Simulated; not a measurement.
An input:

```yaml
crystal:
  lattice:
    - [0.0, 2.5949043474, 2.5949043474]
    - [2.5949043474, 0.0, 2.5949043474]
    - [2.5949043474, 2.5949043474, 0.0]
  atoms:
    - { symbol: Ni, position: [0.125, 0.125, 0.125], spin: 0.825 }
    - { symbol: Ni, position: [0.875, 0.875, 0.875], spin: 0.825 }
hamiltonian:
  xc: blyp
  pseudopotentials:
    kind: paw
    paw:
      Ni: "pseudopotentials/Ni.paw"
basis:
  ecutwfc: 420
  fft_grid_basis: typed
kpoints:
  mp_grid: { grid: [17, 17, 17], shift: [0, 0, 0] }
magnetization:
  spin_polarized: true
scf:
  occupations: { method: fermi_dirac, width: 0.05 }
```

Output

```
Engine: dft, aarch64-unknown-linux-gnu
Pseudopotentials: kind: paw
Pseudopotential: Ni, paw, valence charge 18, recommended cutoff 420 eV (normal) 
Functional definition: BLYP
  parameter beta = 0.0042
  parameter a = 0.04918
  parameter b = 0.132
  parameter c = 0.2533
  parameter d = 0.349
  exchange = b88_x(beta = beta)
  correlation = lyp_c(a = a, b = b, c = c, d = d)
Crystal: 2 atoms, lattice volume = 34.946 Å³
Basis set: ecut = 420 eV, 701 PW (Γ), exchange–correlation on 50×50×50 points (8 copies of the dense FFT grid, shifted against one another)
Bands: 23, of which v1, the nominal top of the filled ones, is band 18 counted from 1 (17 counted from 0)
Symmetry: 48 space group operations
Space group: Fd-3m (ITA 227), of the structure as read, at distance tolerance 3.3e-5 Å
Magnetic group: BNS 227.128 (UNI 1630), of the structure as read, at distance tolerance 3.3e-5 Å
k-points: 165 of 4913
Non-local potential: Ni, projectors of the file, l = 0: 3, l = 1: 2, l = 2: 3, l = 3: 1
PAW form: soft (Blöchl's): semilocal exchange-correlation on the pseudo side does not see the compensation charge
PAW frozen core: Ni, regenerated for the run's functional, and the local potential with it (the file was generated under x = pbe(κ = 0.804, μ = 0.2195149727645171), c = pbe(β = 0.06672455060314922))
PAW one-centre angular grid: Ni, 590 points (default); XC on 64 Gauss nodes
Initial density: superposition of atomic densities (chi_scale 0.1, normalization cell)
Starting moments: Σ|m| = 1.65 μB on 2 of 2 sites
Initial wavefunctions: pseudopotential atomic-orbital guess
Functional: x = b88, c = lyp
iter 1 solved again at ethr=8.27e-4 eV; its pass at ethr=3.10e-3 eV (dr2=2.98e-1 eV) is discarded
SCF iter   1: F=—  HF=-11692.333137 eV  |F-HF|=—  |Δ(HF+E_count)|=         —  Δρ=4.40e-2 (↑4.40e-2 ↓3.39e-2)  dr2=2.99e-1  dr2_m=4.24e-1  M=1.944 μB ∫|m|=2.054 μB  β_m=0.30  ethr=8.27e-4  ⟨swp⟩=1.0  Hψ=39897  notcnv=0
Mixer restart at iter 1: flushing history
spin=Collinear: Kerker preconditioning applied to the charge; magnetization (m = ρ↑ − ρ↓) channel mixes plain (no charge-response kernel on spin).
SCF iter   2: F=—  HF=-11693.188971 eV  |F-HF|=—  |Δ(HF+E_count)|=   8.56e-1  Δρ=3.38e-2 (↑3.38e-2 ↓1.34e-2)  dr2=4.54e-1  dr2_m=1.10e-1  M=1.809 μB ∫|m|=1.938 μB  β_m=0.57  ethr=8.27e-4  ⟨swp⟩=2.0  Hψ=8907  notcnv=0
SCF iter   3: F=—  HF=-11694.496286 eV  |F-HF|=—  |Δ(HF+E_count)|=    1.31e0  Δρ=1.23e-2 (↑1.06e-2 ↓1.23e-2)  dr2=2.66e-1  dr2_m=1.35e-3  M=1.661 μB ∫|m|=1.817 μB  β_m=0.78  ethr=8.27e-4  ⟨swp⟩=3.0  Hψ=13323  notcnv=0
SCF iter   4: F=—  HF=-11694.901879 eV  |F-HF|=—  |Δ(HF+E_count)|=   4.06e-1  Δρ=3.38e-2 (↑2.08e-2 ↓3.38e-2)  dr2=7.63e-1  dr2_m=1.53e-2  M=1.527 μB ∫|m|=1.689 μB  β_m=0.61  ethr=7.38e-4  ⟨swp⟩=2.0  Hψ=14427  notcnv=0  recentre
SCF iter   5: F=—  HF=-11694.857937 eV  |F-HF|=—  |Δ(HF+E_count)|=   4.39e-2  Δρ=8.11e-3 (↑5.08e-3 ↓8.11e-3)  dr2=3.06e-2  dr2_m=1.06e-3  M=1.596 μB ∫|m|=1.763 μB  β_m=0.83  ethr=7.38e-4  ⟨swp⟩=4.0  Hψ=16309  notcnv=0
SCF iter   6: F=—  HF=-11694.848852 eV  |F-HF|=—  |Δ(HF+E_count)|=   9.09e-3  Δρ=2.70e-3 (↑1.54e-3 ↓2.70e-3)  dr2=4.76e-3  dr2_m=4.17e-4  M=1.581 μB ∫|m|=1.752 μB  β_m=0.91  ethr=8.50e-5  ⟨swp⟩=3.0  Hψ=14735  notcnv=0  defer=2
SCF iter   7: F=—  HF=-11694.848116 eV  |F-HF|=—  |Δ(HF+E_count)|=   7.36e-4  Δρ=2.13e-3 (↑5.83e-4 ↓2.13e-3)  dr2=1.29e-3  dr2_m=2.52e-4  M=1.580 μB ∫|m|=1.753 μB  β_m=0.96  ethr=1.32e-5  ⟨swp⟩=2.0  Hψ=12459  notcnv=0  defer=2
SCF iter   8: F=—  HF=-11694.848417 eV  |F-HF|=—  |Δ(HF+E_count)|=   3.01e-4  Δρ=4.08e-4 (↑8.12e-5 ↓4.08e-4)  dr2=3.99e-5  dr2_m=1.30e-5  M=1.581 μB ∫|m|=1.755 μB  β_m=0.98  ethr=3.58e-6  ⟨swp⟩=2.0  Hψ=11773  notcnv=0  defer=2
SCF iter   9: F=—  HF=-11694.848427 eV  |F-HF|=—  |Δ(HF+E_count)|=   9.63e-6  Δρ=1.25e-5 (↑1.21e-5 ↓1.25e-5)  dr2=1.28e-7  dr2_m=4.96e-9  M=1.581 μB ∫|m|=1.755 μB  β_m=0.99  ethr=1.11e-7  ⟨swp⟩=2.0  Hψ=10861  notcnv=0  defer=2
SCF iter  10: F=—  HF=-11694.848427 eV  |F-HF|=—  |Δ(HF+E_count)|=   5.75e-7  Δρ=1.66e-5 (↑5.59e-6 ↓1.66e-5)  dr2=1.01e-7  dr2_m=1.12e-8  M=1.581 μB ∫|m|=1.755 μB  β_m=0.99  ethr=3.56e-10  ⟨swp⟩=2.0  Hψ=13422  notcnv=0  defer=2
SCF iter  11: F=—  HF=-11694.848427 eV  |F-HF|=—  |Δ(HF+E_count)|=   2.30e-8  Δρ=1.70e-6 (↑1.12e-6 ↓1.70e-6)  dr2=1.66e-9  dr2_m=3.63e-11  M=1.581 μB ∫|m|=1.755 μB  β_m=1.00  ethr=2.80e-10  ⟨swp⟩=2.0  Hψ=10903  notcnv=0  defer=2
SCF iter  12: F=-11694.848427 eV  HF=-11694.848427 eV  |F-HF|=1.95e-10  |Δ(HF+E_count)|=   1.02e-9  Δρ=9.14e-7 (↑2.55e-7 ↓9.14e-7)  dr2=3.02e-10  dr2_m=3.89e-11  M=1.581 μB ∫|m|=1.755 μB  ethr=4.61e-12  ⟨swp⟩=1.8  Hψ=20585  notcnv=0
SCF 1 converged in 12 iterations: F = -11694.848427 eV  dr2 = 3.02e-10
SCF converged after 12 iterations
Magnetization: 1.5812 μB (18.7906 up, 17.2094 down)
Absolute magnetization: 1.7568 μB (∫|ρ↑−ρ↓|, with the PAW one-centre terms)
Spin contamination: 0.0210 ħ² per cell (⟨S²⟩ above its minimum at these occupations)
Per-site moments (μB) at R_I (Å): [(0.8238081117071805, 0.9269918976611204), (0.8238081117071804, 0.9269918976611204)]
Free energy (F): -11694.848427 eV
Harris-Foulkes:  -11694.848427 eV  (|F-HF|=1.95e-10)
Internal energy: -11694.816120 eV  (E = F + TS)
E sigma→0 (E₀):  -11694.832273 eV
Entropy (-TS):   -0.032307 eV (-16.154 meV/atom)
Fermi energy:    10.068217 eV
--- Per-component energies (eV) ---
  E_band       = -852.318330
  E_kinetic    = 563.664676
  E_local      = -9051.454043  (includes V_loc(G=0)·N_el)
  E_nonlocal   = 1267.887533
  E_hartree    = 3817.556280
  E_xc         = -163.348999
  E_vxc        = -209.692747  (∫ρ·V_xc dr)
  E_paw        = -3286.557193  (= ΣΔE_a)
  E_vpaw       = -1057.834878  (= ΣTr[D̂ρ^β])
  E_aug_tail   = 0.000708  (compensation charges beyond the density's cutoff)
  E_ewald      = -4842.572757
  E_core_change = 0.007674  (= ΣΔE_core)
  E_smearing   = -0.032307  (= −TS)
  E_closure    = -0.000000  (closes the sum)
  Σ components = -11694.848427   (vs F -11694.848427, Δ=0.00e0)
```

Timing: the run behind this (2 atoms in its input) took 8.8 s of wall time on 2 threads of Arm Neoverse V2. The host was shared with other jobs. The program was a development build.
